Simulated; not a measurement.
The calculation used DFT PBE, scalar-relativistic, plane waves, PAW. All cells share a 420 eV cutoff and Γ-centred k meshes spaced about 0.3 Å⁻¹ or finer (0.25 for metals, 2π included). No spin polarisation.

These are static total energies at zero pressure.

Two forms of LiGe4N3 were relaxed alike.

A. Space group P-3m1 (No. 164), trigonal, a = 3.066 Å, c = 13.050 Å. Li has 6 N at 2.30 Å; Ge on its first site has 3 N at 2.00 Å; Ge on its second site has 3 N at 2.23 Å; around N on a site of symmetry 3m lie 3 Ge at 2.00 Å and 3 Li at 2.30 Å; N on a site of symmetry -3m is surrounded by 6 Ge at 2.23 Å.

B. Space group Pm (No. 6), monoclinic, a = 5.093 Å, b = 3.089 Å, c = 7.666 Å, β = 103.2°. Li is surrounded by 1 N at 2.22 Å; Ge on its first site is surrounded by 2 N at 2.05 Å; Ge on its second site is surrounded by 4 N at 1.87–1.92 Å; Ge on its third site has 2 N at 2.01–2.10 Å; N on its first site is surrounded by 1 Ge at 1.92 Å and 3 Ge at 2.09–2.10 Å; 3 more sites not described.

Question: Which is lower in energy, and by how much?

Answer: B is lower, by 74 meV/atom. A has space group P-3m1 (No. 164), 13.3 Å³/atom and no gap on its mesh; B has space group Pm (No. 6), 14.7 Å³/atom and no gap. Counting N atoms around Ge and Li (those within 1.25 times the shortest such distance or 1.15 times the sum of covalent radii; a slash parts the counts of unlike sites), A has Li 6, Ge 3 and B has Li 1, Ge 2/3/4. Both come from trial cells of a structure search.

No dispersion correction is applied, so the spacing and binding between layers, chains or molecules are poorly described (P-3m1), and this can change margins and order among such cells. The zero gap of Pm may come from the functional, which often closes small gaps. B has imaginary phonons (to 75i cm⁻¹ on its k mesh, which matters in a metal), so it may be a saddle point. A kick in its own cell came back all the same. Other cells relaxed within their symmetry can be saddle points.

Wall time of the runs, where recorded: PBE cell relaxation (2 runs, 8 atoms), 2.4 to 3 min each on one thread; PBE phonon run, 32 min on 3 threads. They ran on Intel Xeon at 2.7 GHz. Launch command of the longest: `dft run input.yaml --threads 3 --pin off --max-ram 7680MiB --backend cpu --events-out ev --progress --plain --runs-dir out`. The times give a sense of scale, and aren't a controlled comparison. The hosts were shared, and the program was a development build.
